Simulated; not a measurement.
Computed with DFT PBE, scalar-relativistic, plane waves, PAW. The screen uses 420 eV, coarse Γ-centred meshes (up to 0.6 Å⁻¹ on the start cell), Gaussian smearing of 0.2 eV, tolerances of 0.08 eV/Å and 0.8 GPa and 16 steps at most, with the symmetry of each start kept. No spin polarisation. Energies are free energies per atom, good to about 0.1 eV/atom between metallic cells, end volumes are rough, and groups of ends are read at 0.1 Å.

Two trial cells of SnC₂, not yet relaxed:

Cell 1.

```cif
data_structure
_symmetry_space_group_name_H-M 'Pnnm'
_symmetry_Int_Tables_number 58
_cell_length_a 5.1253
_cell_length_b 5.9012
_cell_length_c 2.8756
_cell_angle_alpha 90.000
_cell_angle_beta 90.000
_cell_angle_gamma 90.000
_cell_volume 86.97
loop_
_atom_site_label
_atom_site_type_symbol
_atom_site_symmetry_multiplicity
_atom_site_Wyckoff_symbol
_atom_site_fract_x
_atom_site_fract_y
_atom_site_fract_z
_atom_site_occupancy
Sn1 Sn 2 a 0.00000 0.00000 0.00000 1
C1 C 4 g 0.16170 0.37270 0.00000 1
```

Cell 2.

```cif
data_structure
_symmetry_space_group_name_H-M 'P-3m1'
_symmetry_Int_Tables_number 164
_cell_length_a 4.2700
_cell_length_b 4.2700
_cell_length_c 10.0000
_cell_angle_alpha 90.000
_cell_angle_beta 90.000
_cell_angle_gamma 120.000
_cell_volume 157.90
loop_
_atom_site_label
_atom_site_type_symbol
_atom_site_symmetry_multiplicity
_atom_site_Wyckoff_symbol
_atom_site_fract_x
_atom_site_fract_y
_atom_site_fract_z
_atom_site_occupancy
Sn1 Sn 1 b 0.00000 0.00000 0.50000 1
Sn2 Sn 2 d 0.33333 0.66667 0.36000 1
C1 C 6 g 0.66667 0.00000 0.00000 1
```

Question: Does the order of the two change on relaxation?

Answer: As given, cell 2 is lower by 2.38 eV/atom. Relaxed, cell 2 is lower by 0.89 eV/atom, so the order holds. Cell 1 goes from Pnnm at 14.5 Å³/atom to Pnnm at 13.5 Å³/atom and gains 1.51 eV/atom. Cell 2 goes from P-3m1 at 17.5 Å³/atom to P-3m1 at 18.2 Å³/atom and gains 0.02 eV/atom. The closest pair in cell 1 goes from C–C at 2.24 Å to C–C at 1.33 Å. The closest pair in cell 2 goes from C–C at 1.42 Å to C–C at 1.43 Å. At the end: counting C atoms around Sn (those within 1.25 times the shortest such distance or 1.15 times the sum of covalent radii; a plus sign parts nearer from farther groups; the shortest distance is added where it is long for a bond; a slash parts the counts of unlike sites), cell 1 has Sn 6 and cell 2 has Sn 6+6 from 3.8 Å/12+36 from 5.3 Å. Cell 1 holds C–C pairs (shortest 1.33 Å); cell 2 holds C–C nets (shortest 1.43 Å).

No dispersion correction is applied, so the spacing and binding between layers, chains or molecules are poorly described (P-3m1), and this can change margins and order among such cells.

Run times: of two of the runs behind this (PBE cell relaxation; inputs of 6 to 9 atoms), the shorter took 15 s of wall time and the longer 30 s, on one thread of Intel Xeon Platinum 8259CL (Skylake/Cascade Lake). Launch command: `dft run input.yaml --threads 1 --pin off --max-ram 2560MiB --backend cpu --events-out ev --progress --plain --runs-dir out`. The hosts were shared, so the times are rough. The program was a development build.
